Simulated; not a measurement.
An ordered 4-atom cell of InGaN2 on the zincblende lattice (R3m), relaxed with r2SCAN. It is trigonal, R3m (No. 160); a = 3.354 Å, c = 16.571 Å in the conventional setting, 13.46 Å³ an atom. Ga has 4 N at 1.92–2.03 Å; In has 4 N at 2.11–2.17 Å; N has 3 Ga at 2.03 Å and 1 In at 2.17 Å; N has 1 Ga at 1.92 Å and 3 In at 2.11 Å.

The axes x, y and z are those of this cell:
```xyz
4
Lattice="1.6771 0.9683 5.5235 -1.6771 0.9683 5.5235 0.0000 -1.9366 5.5235" Properties=species:S:1:pos:R:3 pbc="T T T"
Ga    1.6771    0.9683    5.5064
In    0.0000    0.0000    8.2765
N     0.0000    0.0000    6.1048
N     0.0000    0.0000   14.6343
```

Unstrained: r2SCAN gives a direct gap of 0.529 eV at Γ. The HSE06 gap is direct at Γ: 1.250 eV. Meshes: r2SCAN 8×8×8, HSE06 6×6×6. Strains are changes of length per length, and xy shears are angles. After each strain the atoms were relaxed again with r2SCAN within the symmetry that the strain leaves, so tilts or polar shifts that break it weren't tested; points keep the names that they have in the unstrained zone. No spin polarisation. The prototype was imposed, so other structures may be more stable.

Question: Estimate what xy shear, engineering strain (angle) -0.71 % does to the gap.

Answer: r2SCAN: the gap goes from 0.529 to 0.512 eV (-0.017 eV); with r2SCAN the top three valence levels at Γ, grouped 2+1 from the top over 274 meV, become 1+1+1 over 290 meV. The r2SCAN energy rises by 0.2 meV an atom.

Spin-orbit coupling is left out, which matters wherever the heavy atoms make up the band edges.

The splittings at Γ are without spin-orbit coupling, which regroups them where it is of like size or larger.

Timing: 6 timed runs behind this (inputs of 4 atoms) needed 4.6 s to 2.8 min of wall time each (median 27 s), on 2 to 4 threads of AMD EPYC 7R43 (Zen 3) or Arm Neoverse V1. Among them: r2SCAN single point (2 runs), 9.5 to 29 s each on 2 to 4 threads; r2SCAN relaxation, 37 s on 2 threads; HSE06 single point, 2.8 min on 2 threads. Each time covers all that its run computed. The hosts were shared with other jobs. The program was a development build.
